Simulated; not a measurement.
Na3P, one cell by several methods

```yaml
crystal:
  lattice:
    - [0.00000, 3.49673, 3.49673]
    - [3.49673, 0.00000, 3.49673]
    - [3.49673, 3.49673, 0.00000]
  atoms:
    - { symbol: P, position: [0.00000, 0.00000, 0.00000] }
    - { symbol: Na, position: [0.50000, 0.50000, 0.50000] }
    - { symbol: Na, position: [0.25000, 0.25000, 0.25000] }
    - { symbol: Na, position: [0.75000, 0.75000, 0.75000] }
```

Atoms are numbered in the order listed.

The structure comes from a relaxation in the same program, started in the D03 type, and has space group Fm-3m. Whether it is a known phase or the ground state wasn't checked.

All numbers are computed: DFT, PBE, PAW with the program's default frozen-core files, scalar-relativistic; DFT, PBE, all-electron LAPW, scalar-relativistic.

For PAW: a Γ-centred 9×9×9 k mesh, Fermi–Dirac smearing of 0.08 eV, cutoff 420 eV, no spin polarisation. LAPW targets a basis error of 0.5 meV/atom. The runs share mesh, smearing and spin set-up. Plane-wave (PAW) pressures include the program's estimate of the Pulay term.

Stress and pressure are positive in compression.

Levels count from the top of the valence band.

PAW results:

```tsv
quantity	PAW
pressure (GPa)	-0.01
band gap (eV)	0.557
highest filled level at K (eV)	-0.596
lowest empty level at K (eV)	2.085
highest filled level at L (eV)	-0.229
lowest empty level at L (eV)	2.325
highest filled level at Γ (eV)	0.000
lowest empty level at Γ (eV)	0.557
```

Problem. What does LAPW (all electrons) give for the same quantities?

Solution. 
```tsv
quantity	LAPW
pressure (GPa)	0.01
band gap (eV)	0.556
highest filled level at K (eV)	-0.596
lowest empty level at K (eV)	2.086
highest filled level at L (eV)	-0.229
lowest empty level at L (eV)	2.325
highest filled level at Γ (eV)	0.000
lowest empty level at Γ (eV)	0.556
```

Of two timed runs behind this (inputs of 4 atoms), the shorter needed 17 s of wall time and the longer 25 s, on one thread (processor not recorded). Launch command: `dft run input.yaml --threads 1 --pin off --max-ram 3072MiB --backend cpu --events-out ev --progress --plain --runs-dir out`. The program was a development build.
